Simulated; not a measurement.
**BaH$_{4}$ (R-3m) at 3 levels of theory**

One geometry, relaxed with PBE; plane waves with PAW potentials, scalar-relativistic. No spin polarisation. Gaps are the least over mesh and band path; pressure is positive in compression, and isn't given for hybrids.

```cif
data_structure
_symmetry_space_group_name_H-M 'P 1'
_symmetry_Int_Tables_number 1
_cell_length_a 4.4159
_cell_length_b 4.4159
_cell_length_c 4.4159
_cell_angle_alpha 62.499
_cell_angle_beta 62.499
_cell_angle_gamma 62.499
_cell_volume 64.28
loop_
_atom_site_label
_atom_site_type_symbol
_atom_site_fract_x
_atom_site_fract_y
_atom_site_fract_z
_atom_site_occupancy
Ba1 Ba 0.00000 0.00000 0.00000 1
H1 H 0.53632 0.53632 0.53632 1
H2 H 0.46368 0.46368 0.46368 1
H3 H 0.25916 0.25916 0.25916 1
H4 H 0.74084 0.74084 0.74084 1
```

```csv
level,cutoff (eV),k mesh,gap (eV),pressure (GPa)
PBE,420,6×6×6,2.65,0.0
```

What comes out on the same cell with HSE06, PBEsol?

| level | cutoff (eV) | k mesh | gap (eV) | pressure (GPa) |
| --- | --- | --- | --- | --- |
| HSE06 | 420 | 6×6×6 | 3.64 | - |
| PBEsol | 420 | 6×6×6 | 2.46 | -1.6 |

Spin-orbit coupling matters for the bands of heavy elements and is left out.

The structure comes from a generated guess; another structure or a mixture of phases may lie lower.

Wall-clock times with 5 atoms in the input, where recorded: PBE cell relaxation, 16 s; PBEsol single point, 60 s; PBE single point, 62 s; HSE06 single point, 15 min. They ran on one thread of Arm Neoverse N1. This isn't a like-for-like benchmark. The hosts were shared, so the times are rough. The program was a development build.
